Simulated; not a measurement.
# CuSe: one crystal by all-electron and frozen-core methods

The same cell of CuSe is computed with LAPW, all electrons, PAW on the default files and datasets made for this crystal, to set the results side by side. The cell is first relaxed from a guess with PAW; it needn't be the stable phase of this composition.

Program: an electronic-structure code. Level of theory: DFT PBE, scalar-relativistic. These are calculated values, not measurements.

**1. The structure to begin with**

The structure is hexagonal, space group P6_3mc (No. 186). The conventional cell has a = 3.947 Å, b = 3.947 Å, c = 6.433 Å, α = 90.00°, β = 90.00°, γ = 120.00°. Cu (site symmetry 3m) has 4 Se at 2.41 to 2.42 Å as nearest neighbours. Se (site symmetry 3m) has 4 Cu at 2.41 to 2.42 Å as nearest neighbours.

As a file:

```
Cu Se
1.0
     3.94660    0.00000    0.00000
    -1.97330    3.41785    0.00000
     0.00000    0.00000    6.43295
Cu Se
2 2
Direct
  0.33333 0.66667 0.00000
  0.66667 0.33333 0.50000
  0.33333 0.66667 0.37600
  0.66667 0.33333 0.87600
```

Atoms are numbered in the order of the input: Cu1, Cu2, Se3, Se4.

**2. Relaxing the guess with PAW**

input.yaml

```yaml
crystal:
  lattice:
    - [3.9465964075, 0.0, 0.0]
    - [-1.9732982037, 3.4178527473, 0.0]
    - [0.0, 0.0, 6.4329521442]
  atoms:
    - { symbol: Cu, position: [0.3333333333, 0.6666666667, 0.0] }
    - { symbol: Cu, position: [0.6666666667, 0.3333333333, 0.5] }
    - { symbol: Se, position: [0.3333333333, 0.6666666667, 0.376] }
    - { symbol: Se, position: [0.6666666667, 0.3333333333, 0.876] }
kpoints:
  mp_grid: { grid: [10, 10, 5] }
scf:
  occupations: { method: fermi_dirac, width: 0.08 }
hamiltonian:
  xc: pbe
  pseudopotentials: { kind: paw }
output:
  forces: true
  stress: true
relax:
  f_tol: 0.005
  max_steps: 80
  cell: {}
```

On the command line:

```bash
dft run input.yaml --threads 1 --pin off --max-ram 3072MiB --backend cpu --events-out ev --progress --plain --runs-dir out
```

The log of the run:

```text
Engine: dft
Pseudopotentials: kind: paw
Pseudopotential: Cu, paw, valence charge 19, recommended cutoff 420 eV (normal)
Pseudopotential: Se, paw, valence charge 16, recommended cutoff 420 eV (normal)
Functional definition: PBE
  parameter kappa = 0.804
  parameter beta = 0.06672455060314922
  exchange = pbe_x(kappa = kappa, mu = beta*pi^2/3)
  correlation = pbe_c(beta = beta)
Crystal: 4 atoms, lattice volume = 86.773 Å³
Basis set: ecut = 420 eV, 1737 PW (Γ), exchange–correlation on 54×54×90 points (8 copies of the dense FFT grid, shifted against one another)
Bands: 42, of which v1, the nominal top of the filled ones, is band 35 counted from 1 (34 counted from 0)
Symmetry: 12 space group operations
Space group: P63mc (ITA 186), of the structure as read, at distance tolerance 4.4e-5 Å
k-points: 42 of 500 (time reversal used)
Non-local potential: Cu, projectors of the file, l = 0: 3, l = 1: 2, l = 2: 3, l = 3: 1
Non-local potential: Se, projectors of the file, l = 0: 2, l = 1: 2, l = 2: 3, l = 3: 1
PAW form: soft (Blöchl's): semilocal exchange-correlation on the pseudo side does not see the compensation charge
PAW one-centre angular grid: Cu, 590 points (default); XC on 64 Gauss nodes
PAW one-centre angular grid: Se, 590 points (default); XC on 64 Gauss nodes
Initial density: superposition of atomic densities (neutral atoms: chi_scale 0, normalization atom), corrected by the library's trained network
Initial wavefunctions: pseudopotential atomic-orbital guess
Functional: x = pbe(κ = 0.804, μ = 0.2195149727645171), c = pbe(β = 0.06672455060314922)
SCF iter   1: F=—  HF=-24188.946412 eV  |F-HF|=—  |Δ(HF+E_count)|=         —  Δρ=2.19e-3  dr2=3.72e-3  ethr=1.77e-3  ⟨swp⟩=5.4  Hψ=6436  notcnv=0  defer=15
preconditioner: auto → LDOS  [metal: Δε(μ)=0.011 eV  Ē_g=9.221 eV  σ=0.080 eV  W_gap=0.04  n_scr=22 (ndim 8)  ℏωp=23.2 eV  f_vac=0.149  D(μ)=4.09/eV (n_scr^D=34)  β→1.0]
SCF iter   2: F=—  HF=-24188.946335 eV  |F-HF|=—  |Δ(HF+E_count)|=   7.67e-5  Δρ=6.35e-4  dr2=3.51e-4  ethr=5.32e-6  ⟨swp⟩=2.1  Hψ=3040  notcnv=0  defer=48
SCF iter   3: F=—  HF=-24188.946376 eV  |F-HF|=—  |Δ(HF+E_count)|=   4.04e-5  Δρ=7.33e-4  dr2=3.46e-4  ethr=5.01e-7  ⟨swp⟩=2.0  Hψ=2699  notcnv=0  defer=48
SCF iter   4: F=—  HF=-24188.946342 eV  |F-HF|=—  |Δ(HF+E_count)|=   3.35e-5  Δρ=3.76e-4  dr2=5.92e-5  ethr=4.94e-7  ⟨swp⟩=2.0  Hψ=2271  notcnv=0  defer=48
SCF iter   5: F=—  HF=-24188.946331 eV  |F-HF|=—  |Δ(HF+E_count)|=   1.10e-5  Δρ=6.39e-5  dr2=4.20e-6  ethr=8.46e-8  ⟨swp⟩=2.0  Hψ=3042  notcnv=0  defer=48
SCF iter   6: F=—  HF=-24188.946331 eV  |F-HF|=—  |Δ(HF+E_count)|=   9.16e-8  Δρ=1.37e-5  dr2=1.21e-7  ethr=6.01e-9  ⟨swp⟩=2.0  Hψ=2384  notcnv=0  defer=48
SCF iter   7: F=-24188.946331 eV  HF=-24188.946331 eV  |F-HF|=1.36e-8  |Δ(HF+E_count)|=   2.19e-8  Δρ=5.99e-6  dr2=1.91e-8  ethr=1.43e-10  ⟨swp⟩=4.9  Hψ=6722  notcnv=0
SCF 1 converged in 7 iterations: F = -24188.946331 eV  dr2 = 1.91e-8
relax step   1: F+E_penalty+E_count = -24188.94633098 eV  Δ(F+E_penalty+E_count) = +0.000e0 eV  max|allowed force component| = 1.018e-1 eV/Å  Δτ_max = 0.0000 Å  P = -2.186 GPa  Ω = 86.773 Å³  (7 SCF iters, dr2 threshold 1.00e-7 eV, accepted)
Crystal: 4 atoms, lattice volume = 84.767 Å³
Basis set: ecut = 420 eV, 1677 PW (Γ), exchange–correlation on 54×54×90 points (8 copies of the dense FFT grid, shifted against one another)
Initial density: handed on by an earlier stage of this run
Initial wavefunctions: those handed on with the density
iter 1 solved again at ethr=1.14e-5 eV; its pass at ethr=3.10e-3 eV (dr2=7.97e-3 eV) is discarded
SCF iter   1: F=—  HF=-24188.985404 eV  |F-HF|=—  |Δ(HF+E_count)|=         —  Δρ=3.97e-3  dr2=8.18e-3  ethr=1.14e-5  ⟨swp⟩=2.0  Hψ=9072  notcnv=0
preconditioner: auto → LDOS  [metal: Δε(μ)=0.050 eV  Ē_g=9.315 eV  σ=0.080 eV  W_gap=0.15  n_scr=22 (ndim 8)  ℏωp=23.5 eV  f_vac=0.139  D(μ)=3.57/eV (n_scr^D=34)  β→1.0]
SCF iter   2: F=—  HF=-24188.984441 eV  |F-HF|=—  |Δ(HF+E_count)|=   9.63e-4  Δρ=1.71e-3  dr2=1.70e-3  ethr=1.14e-5  ⟨swp⟩=3.0  Hψ=3483  notcnv=0
SCF iter   3: F=—  HF=-24188.984093 eV  |F-HF|=—  |Δ(HF+E_count)|=   3.48e-4  Δρ=1.70e-3  dr2=1.67e-3  ethr=2.43e-6  ⟨swp⟩=2.0  Hψ=3239  notcnv=0
SCF iter   4: F=—  HF=-24188.983922 eV  |F-HF|=—  |Δ(HF+E_count)|=   1.71e-4  Δρ=1.10e-3  dr2=7.26e-4  ethr=2.38e-6  ⟨swp⟩=1.0  Hψ=1764  notcnv=0
SCF iter   5: F=—  HF=-24188.983798 eV  |F-HF|=—  |Δ(HF+E_count)|=   1.24e-4  Δρ=4.22e-4  dr2=1.10e-4  ethr=1.04e-6  ⟨swp⟩=2.0  Hψ=1892  notcnv=0
SCF iter   6: F=—  HF=-24188.983777 eV  |F-HF|=—  |Δ(HF+E_count)|=   2.12e-5  Δρ=6.08e-5  dr2=2.06e-6  ethr=1.57e-7  ⟨swp⟩=2.0  Hψ=2158  notcnv=0
SCF iter   7: F=-24188.983777 eV  HF=-24188.983777 eV  |F-HF|=3.62e-8  |Δ(HF+E_count)|=   5.82e-7  Δρ=1.09e-5  dr2=6.95e-8  ethr=5.71e-10  ⟨swp⟩=4.5  Hψ=6399  notcnv=0
SCF 2 converged in 7 iterations: F = -24188.983777 eV  dr2 = 6.95e-8
relax step   2: F+E_penalty+E_count = -24188.98377745 eV  Δ(F+E_penalty+E_count) = -3.745e-2 eV  max|allowed force component| = 9.294e-2 eV/Å  Δτ_max = 0.0179 Å  P = -0.931 GPa  Ω = 84.767 Å³  energy of the carried Pulay correction = +4.807e-4 eV  (7 SCF iters, dr2 threshold 4.00e-7 eV, accepted)
Crystal: 4 atoms, lattice volume = 82.923 Å³
Basis set: ecut = 420 eV, 1607 PW (Γ), exchange–correlation on 54×54×90 points (8 copies of the dense FFT grid, shifted against one another)
iter 1 solved again at ethr=1.92e-5 eV; its pass at ethr=3.10e-3 eV (dr2=1.34e-2 eV) is discarded
SCF iter   1: F=—  HF=-24189.003152 eV  |F-HF|=—  |Δ(HF+E_count)|=         —  Δρ=5.32e-3  dr2=1.34e-2  ethr=1.92e-5  ⟨swp⟩=2.0  Hψ=11183  notcnv=0
preconditioner: auto → LDOS  [metal: Δε(μ)=0.050 eV  Ē_g=9.445 eV  σ=0.080 eV  W_gap=0.15  n_scr=22 (ndim 8)  ℏωp=23.8 eV  f_vac=0.131  D(μ)=3.01/eV (n_scr^D=22)  β→1.0]
SCF iter   2: F=—  HF=-24189.001780 eV  |F-HF|=—  |Δ(HF+E_count)|=   1.37e-3  Δρ=2.89e-3  dr2=6.32e-3  ethr=1.91e-5  ⟨swp⟩=2.0  Hψ=3277  notcnv=0
SCF iter   3: F=—  HF=-24188.999595 eV  |F-HF|=—  |Δ(HF+E_count)|=   2.19e-3  Δρ=9.42e-4  dr2=4.12e-4  ethr=9.02e-6  ⟨swp⟩=3.0  Hψ=3356  notcnv=0
SCF iter   4: F=—  HF=-24188.999518 eV  |F-HF|=—  |Δ(HF+E_count)|=   7.75e-5  Δρ=2.55e-4  dr2=3.12e-5  ethr=5.88e-7  ⟨swp⟩=2.0  Hψ=3140  notcnv=0
SCF iter   5: F=—  HF=-24188.999506 eV  |F-HF|=—  |Δ(HF+E_count)|=   1.19e-5  Δρ=4.52e-5  dr2=7.90e-7  ethr=4.45e-8  ⟨swp⟩=2.0  Hψ=2982  notcnv=0
SCF iter   6: F=—  HF=-24188.999507 eV  |F-HF|=—  |Δ(HF+E_count)|=   1.06e-6  Δρ=2.99e-5  dr2=4.66e-7  ethr=5.71e-10  ⟨swp⟩=4.8  Hψ=6677  notcnv=0
SCF iter   7: F=-24188.999507 eV  HF=-24188.999507 eV  |F-HF|=1.02e-7  |Δ(HF+E_count)|=   2.42e-8  Δρ=1.24e-5  dr2=9.10e-8  ethr=5.71e-10  ⟨swp⟩=4.0  Hψ=5898  notcnv=0
SCF 3 converged in 7 iterations: F = -24188.999507 eV  dr2 = 9.10e-8
relax step   3: F+E_penalty+E_count = -24188.99950667 eV  Δ(F+E_penalty+E_count) = -1.573e-2 eV  max|allowed force component| = 3.913e-2 eV/Å  Δτ_max = 0.0468 Å  P = -0.014 GPa  Ω = 82.923 Å³  energy of the carried Pulay correction = +9.326e-4 eV  (7 SCF iters, dr2 threshold 4.00e-7 eV, accepted)
Crystal: 4 atoms, lattice volume = 83.136 Å³
Basis set: ecut = 420 eV, 1631 PW (Γ), exchange–correlation on 54×54×90 points (8 copies of the dense FFT grid, shifted against one another)
iter 1 solved again at ethr=1.84e-6 eV; its pass at ethr=3.10e-3 eV (dr2=1.29e-3 eV) is discarded
SCF iter   1: F=—  HF=-24189.002337 eV  |F-HF|=—  |Δ(HF+E_count)|=         —  Δρ=1.59e-3  dr2=1.26e-3  ethr=1.84e-6  ⟨swp⟩=2.5  Hψ=9485  notcnv=0
preconditioner: auto → LDOS  [metal: Δε(μ)=0.024 eV  Ē_g=9.447 eV  σ=0.080 eV  W_gap=0.07  n_scr=22 (ndim 8)  ℏωp=23.7 eV  f_vac=0.133  D(μ)=3.10/eV (n_scr^D=22)  β→1.0]
SCF iter   2: F=—  HF=-24189.002186 eV  |F-HF|=—  |Δ(HF+E_count)|=   1.51e-4  Δρ=6.95e-4  dr2=4.99e-4  ethr=1.80e-6  ⟨swp⟩=2.0  Hψ=2929  notcnv=0
SCF iter   3: F=—  HF=-24189.002014 eV  |F-HF|=—  |Δ(HF+E_count)|=   1.72e-4  Δρ=2.00e-4  dr2=3.46e-5  ethr=7.12e-7  ⟨swp⟩=2.1  Hψ=2656  notcnv=0
SCF iter   4: F=—  HF=-24189.002003 eV  |F-HF|=—  |Δ(HF+E_count)|=   1.05e-5  Δρ=1.03e-4  dr2=8.42e-6  ethr=4.95e-8  ⟨swp⟩=2.1  Hψ=2471  notcnv=0
SCF iter   5: F=—  HF=-24189.002002 eV  |F-HF|=—  |Δ(HF+E_count)|=   8.90e-7  Δρ=3.40e-5  dr2=4.73e-7  ethr=1.20e-8  ⟨swp⟩=2.0  Hψ=2750  notcnv=0
SCF iter   6: F=—  HF=-24189.002002 eV  |F-HF|=—  |Δ(HF+E_count)|=   7.44e-8  Δρ=2.63e-5  dr2=3.57e-7  ethr=4.78e-10  ⟨swp⟩=5.0  Hψ=7592  notcnv=0
SCF iter   7: F=-24189.002002 eV  HF=-24189.002002 eV  |F-HF|=9.11e-8  |Δ(HF+E_count)|=   5.98e-8  Δρ=1.17e-5  dr2=7.21e-8  ethr=4.78e-10  ⟨swp⟩=4.0  Hψ=5476  notcnv=0
SCF 4 converged in 7 iterations: F = -24189.002002 eV  dr2 = 7.21e-8
relax step   4: F+E_penalty+E_count = -24189.00200221 eV  Δ(F+E_penalty+E_count) = -2.496e-3 eV  max|allowed force component| = 6.530e-3 eV/Å  Δτ_max = 0.0140 Å  P = -0.002 GPa  Ω = 83.136 Å³  energy of the carried Pulay correction = +8.798e-4 eV  (7 SCF iters, dr2 threshold 3.35e-7 eV, accepted)
Crystal: 4 atoms, lattice volume = 83.125 Å³
iter 1 solved again at ethr=4.05e-9 eV; its pass at ethr=3.10e-3 eV (dr2=2.84e-6 eV) is discarded
SCF iter   1: F=—  HF=-24189.002020 eV  |F-HF|=—  |Δ(HF+E_count)|=         —  Δρ=9.07e-5  dr2=2.63e-6  ethr=4.05e-9  ⟨swp⟩=3.1  Hψ=8172  notcnv=0
preconditioner: auto → LDOS  [metal: Δε(μ)=0.024 eV  Ē_g=9.451 eV  σ=0.080 eV  W_gap=0.07  n_scr=22 (ndim 8)  ℏωp=23.7 eV  f_vac=0.133  D(μ)=3.09/eV (n_scr^D=22)  β→1.0]
SCF iter   2: F=—  HF=-24189.002015 eV  |F-HF|=—  |Δ(HF+E_count)|=   5.15e-6  Δρ=3.88e-5  dr2=1.08e-6  ethr=3.76e-9  ⟨swp⟩=2.0  Hψ=2997  notcnv=0
SCF iter   3: F=—  HF=-24189.002014 eV  |F-HF|=—  |Δ(HF+E_count)|=   3.52e-7  Δρ=9.90e-6  dr2=4.37e-8  ethr=1.55e-9  ⟨swp⟩=2.1  Hψ=2671  notcnv=0
SCF iter   4: F=—  HF=-24189.002014 eV  |F-HF|=—  |Δ(HF+E_count)|=   6.38e-9  Δρ=8.31e-6  dr2=3.60e-8  ethr=6.24e-11  ⟨swp⟩=2.0  Hψ=3239  notcnv=0
SCF iter   5: F=—  HF=-24189.002014 eV  |F-HF|=—  |Δ(HF+E_count)|=   3.66e-9  Δρ=5.69e-6  dr2=1.72e-8  ethr=5.15e-11  ⟨swp⟩=1.0  Hψ=1764  notcnv=0
SCF iter   6: F=-24189.002014 eV  HF=-24189.002014 eV  |F-HF|=2.91e-9  |Δ(HF+E_count)|=   2.87e-9  Δρ=2.06e-6  dr2=2.47e-9  ethr=3.81e-12  ⟨swp⟩=4.0  Hψ=7506  notcnv=0
SCF 5 converged in 6 iterations: F = -24189.002014 eV  dr2 = 2.47e-9
relax step   5: F+E_penalty+E_count = -24189.00201415 eV  Δ(F+E_penalty+E_count) = -1.194e-5 eV  max|allowed force component| = 3.469e-4 eV/Å  Δτ_max = 0.0009 Å  P = +0.001 GPa  Ω = 83.125 Å³  energy of the carried Pulay correction = +8.826e-4 eV  (6 SCF iters, dr2 threshold 2.67e-9 eV, accepted)
Initial wavefunctions: pseudopotential atomic-orbital guess (no wavefunctions were taken with the density)
iter 1 solved again at ethr=1.57e-7 eV; its pass at ethr=3.10e-3 eV (dr2=1.10e-4 eV) is discarded
SCF iter   1: F=—  HF=-24188.996864 eV  |F-HF|=—  |Δ(HF+E_count)|=         —  Δρ=5.23e-4  dr2=5.93e-6  ethr=1.57e-7  ⟨swp⟩=3.0  Hψ=10684  notcnv=0
preconditioner: auto → LDOS  [metal: Δε(μ)=0.024 eV  Ē_g=9.452 eV  σ=0.080 eV  W_gap=0.07  n_scr=22 (ndim 8)  ℏωp=23.7 eV  f_vac=0.132  D(μ)=3.09/eV (n_scr^D=22)  β→1.0]
SCF iter   2: F=—  HF=-24189.000985 eV  |F-HF|=—  |Δ(HF+E_count)|=   4.12e-3  Δρ=3.12e-4  dr2=5.16e-5  ethr=8.47e-9  ⟨swp⟩=2.0  Hψ=3263  notcnv=0
SCF iter   3: F=—  HF=-24189.000975 eV  |F-HF|=—  |Δ(HF+E_count)|=   1.02e-5  Δρ=5.48e-5  dr2=3.28e-6  ethr=8.47e-9  ⟨swp⟩=2.0  Hψ=3239  notcnv=0
SCF iter   4: F=—  HF=-24189.000975 eV  |F-HF|=—  |Δ(HF+E_count)|=   6.30e-7  Δρ=9.74e-5  dr2=4.92e-6  ethr=4.68e-9  ⟨swp⟩=2.2  Hψ=2558  notcnv=0
SCF iter   5: F=—  HF=-24189.000974 eV  |F-HF|=—  |Δ(HF+E_count)|=   1.07e-6  Δρ=4.48e-6  dr2=1.30e-8  ethr=4.68e-9  ⟨swp⟩=2.0  Hψ=2304  notcnv=0
SCF iter   6: F=—  HF=-24189.000974 eV  |F-HF|=—  |Δ(HF+E_count)|=   2.15e-8  Δρ=8.53e-7  dr2=7.73e-10  ethr=1.86e-11  ⟨swp⟩=2.0  Hψ=2438  notcnv=0
SCF iter   7: F=—  HF=-24189.000974 eV  |F-HF|=—  |Δ(HF+E_count)|=  2.07e-10  Δρ=2.99e-7  dr2=5.20e-11  ethr=1.10e-12  ⟨swp⟩=2.0  Hψ=2485  notcnv=0
SCF iter   8: F=-24189.000974 eV  HF=-24189.000974 eV  |F-HF|=1.09e-11  |Δ(HF+E_count)|=  3.02e-10  Δρ=6.89e-8  dr2=2.01e-12  ethr=1.00e-12  ⟨swp⟩=4.5  Hψ=6427  notcnv=0
SCF 6 converged in 8 iterations: F = -24189.000974 eV  dr2 = 2.01e-12
relax step   6: F+E_penalty+E_count = -24189.00097413 eV  Δ(F+E_penalty+E_count) = +1.040e-3 eV  max|allowed force component| = 1.695e-4 eV/Å  Δτ_max = 0.0000 Å  P = +0.007 GPa  Ω = 83.125 Å³  stress off target by 8.57e-3 GPa  SCF on the basis re-selected at this cell (its energy is not comparable with the rows above)  (8 SCF iters)
basis re-selected at this cell: Δ(F+E_penalty+E_count) = +1.040e-3 eV, ΔP = +0.006 GPa vs the last step (what re-selecting the basis moved, of the pressure what is left beyond the Pulay correction that the steps carried, after the strain that the cell walked since its last selection, with what the two solves' SCF thresholds leave and, on support functions, any second-order correction that the steps lacked; it is no measure of the basis error at this ecutwfc). This SCF's stress stands 8.57e-3 GPa from its target on what of the cell is left free (relax.cell.stress_tol is 5.00e-2 GPa) and its largest allowed force component is 1.70e-4 eV/Å (relax.f_tol is 5.00e-3 eV/Å): within both
SCF converged after 8 iterations
Free energy (F): -24189.000974 eV
Harris-Foulkes:  -24189.000974 eV  (|F-HF|=1.09e-11)
Internal energy: -24188.935177 eV  (E = F + TS)
E sigma→0 (E₀):  -24188.968075 eV
Entropy (-TS):   -0.065797 eV (-16.449 meV/atom)
Fermi energy:    8.593466 eV
--- Per-component energies (eV) ---
  E_band       = -1761.062562
  E_kinetic    = 833.003362
  E_local      = -15492.555029  (includes V_loc(G=0)·N_el)
  E_nonlocal   = -407.549980
  E_hartree    = 7100.194981
  E_xc         = -385.031471
  E_vxc        = -424.210146  (∫ρ·V_xc dr)
  E_paw        = -7150.966475  (= ΣΔE_a)
  E_vpaw       = -470.140217  (= ΣTr[D̂ρ^β])
  E_aug_tail   = -0.000654  (compensation charges beyond the density's cutoff)
  E_ewald      = -8686.029911
  E_smearing   = -0.065797  (= −TS)
  E_closure    = 0.000000  (closes the sum)
  Σ components = -24189.000974   (vs F -24189.000974, Δ=0.00e0)
--- Forces (eV/Å), atoms counted from 1 ---
  atom   1  Cu     0.00000000     0.00000000    -0.00016974
  atom   2  Cu    -0.00000000    -0.00000000    -0.00016974
  atom   3  Se    -0.00000000    -0.00000000     0.00016930
  atom   4  Se     0.00000000     0.00000000     0.00016930
  max |Σ_I F_I| component: 8.90e-7 eV/Å
--- Stress (GPa, compression-positive) ---
        0.008570       0.000000      -0.000000
        0.000000       0.008570       0.000000
       -0.000000       0.000000       0.003572
  P = ⅓ Tr σ = 0.0069 GPa (0.069 kbar)
--- Relaxed structure (5 steps of the walk, 5 accepted, 1 SCFs on fresh bases) ---
  F+E_penalty+E_count = -24189.00097413 eV   max|allowed force component| = 1.695e-4 eV/Å   (the final SCF, on the basis selected at the relaxed cell)
  cell:  # Å, volume = 83.1250 Å³
    - [3.812733885762537, -2.788841296065232e-11, 2.0930063581725987e-46]
    - [-1.9063669428571166, 3.3019244029540573, -2.478071244897503e-35]
    - [0.0, -4.664131227035576e-35, 6.602799614838756]
  atoms:
    - { symbol: Cu, position: [0.3333333333333333, 0.6666666666666665, 0.00800848771514082] }
    - { symbol: Cu, position: [0.6666666666666665, 0.3333333333333332, 0.5080084877151407] }
    - { symbol: Se, position: [0.3333333333333333, 0.6666666666666665, 0.3679915122848592] }
    - { symbol: Se, position: [0.6666666666666665, 0.3333333333333332, 0.8679915122848592] }
```

Run time: 72 s. Hardware: 1 thread of Arm Neoverse V2, shared host; peak memory 0.4 GiB.

The steps of the relaxation:

```csv
step,E - E(step 1) (eV/cell),largest force component (eV/Å),pressure (GPa),volume (Å³)
1,0.0000,0.1018,-2.19,86.77
2,-0.0374,0.0929,-0.93,84.77
3,-0.0532,0.0391,-0.01,82.92
4,-0.0557,0.0065,0.00,83.14
5,-0.0557,0.0003,0.00,83.13
6,-0.0546,0.0002,0.01,83.13
```

Step 1 is the start. Step 6 repeats the geometry before it on a plane-wave basis chosen anew for that cell, so its energy need not be comparable with the rows above.

|  | before | after | change |
| --- | --- | --- | --- |
| a (Å) | 3.947 | 3.813 | -3.4 % |
| b (Å) | 3.947 | 3.813 | -3.4 % |
| c (Å) | 6.433 | 6.603 | +2.6 % |
| volume (Å³/atom) | 21.69 | 20.78 | -4.2 % |
| shortest distance (Å) | 2.414 | 2.377 | -1.5 % |
| space group (0.01 Å) | P6_3mc | P6_3mc | same |

The run keeps the 12 symmetry operations of the start, so it could not have lowered the symmetry.

(Part 1 of 3 ends here.)
